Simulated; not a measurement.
## Cu, bcc: geometry optimisation

The calculation used DFT, RPBE, plane waves (420 eV) with PAW, scalar-relativistic. (PAW data from PBE, frozen cores regenerated.)

k-point mesh 15×15×15, Fermi-Dirac smearing 0.1 eV, no spin polarisation. Cell and atoms relax.

Starting structure:

```yaml
crystal:
  lattice:
    - [-1.4345978267, 1.4345978267, 1.4345978267]
    - [1.4345978267, -1.4345978267, 1.4345978267]
    - [1.4345978267, 1.4345978267, -1.4345978267]
  atoms:
    - { symbol: Cu, position: [0.0, 0.0, 0.0] }
hamiltonian:
  xc: rpbe
  pseudopotentials:
    kind: paw
    paw:
      Cu: "pseudopotentials/Cu.paw"
basis:
  ecutwfc: 420
  fft_grid_basis: typed
kpoints:
  mp_grid: { grid: [15, 15, 15], shift: [0, 0, 0] }
magnetization:
  spin_polarized: false
scf:
  occupations: { method: fermi_dirac, width: 0.1 }
relax:
  max_steps: 60
  f_tol: 0.01
  cell: {}
```

**Question.** What cell does the relaxation end in?

**Answer.** Im-3m with a = 2.920 Å; 12.44 Å³ per atom against 11.81 at the start (5.4 %).

**Question.** How much energy does the relaxation gain?

**Answer.** 13.7 meV per atom.

The RPBE relaxation behind this took 5.2 s (wall time) on 2 threads (processor not recorded). The program was a development build.
